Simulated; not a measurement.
## Na₂PtI₆: single run

Run with:

```bash
dft run input.yaml --threads 1 --pin off --max-ram 2560MiB --backend cpu --events-out ev --progress --plain --runs-dir out
```

input.yaml:

```yaml
crystal:
  lattice:
    - [-4.339941, 4.339941, 4.462118]
    - [4.339941, -4.339941, 4.462118]
    - [4.339941, 4.339941, -4.462118]
  atoms:
    - { symbol: Pt, position: [0.0, 0.0, 0.0] }
    - { symbol: Na, position: [0.75, 0.25, 0.5] }
    - { symbol: Na, position: [0.25, 0.75, 0.5] }
    - { symbol: I, position: [0.79379, 0.79379, 0.58758] }
    - { symbol: I, position: [0.79379, 0.20621, 0.0] }
    - { symbol: I, position: [0.20621, 0.20621, 0.41242] }
    - { symbol: I, position: [0.20621, 0.79379, 0.0] }
    - { symbol: I, position: [0.65006, 0.65006, 0.0] }
    - { symbol: I, position: [0.34994, 0.34994, 0.0] }
  symmetry: { tolerance: 0.0003 }
kpoints:
  mp_grid: { grid: [3, 3, 3], shift: [0, 0, 0], kspacing: 0.3 }
magnetization:
  spin_polarized: false
scf:
  occupations: { method: cold, width: 0.1851 }
  max_iter: 60
hamiltonian:
  pseudopotentials: { kind: paw }
  xc: pbe
total_charge: -1
basis:
  ecutwfc: 420
output:
  forces: true
  stress: true
  eigenvalues: true
```

Origin of the cell: a known structure type with other elements, at an estimated volume, so it need not be a known compound.

Output:

```
Error: invalid value for `kpoints.mp_grid.kspacing`: mutually exclusive with `grid` — set one or the other
```

Q: What is wrong with this input?

A: It holds a mesh and a spacing together: `kpoints.mp_grid.kspacing` typed as 0.3. The input was rejected before any iteration.

Time and hardware: the run behind this (9 atoms in its input) lasted 0.06 s of wall time on one thread of Arm Neoverse V2. The host was shared, and the program was a development build.
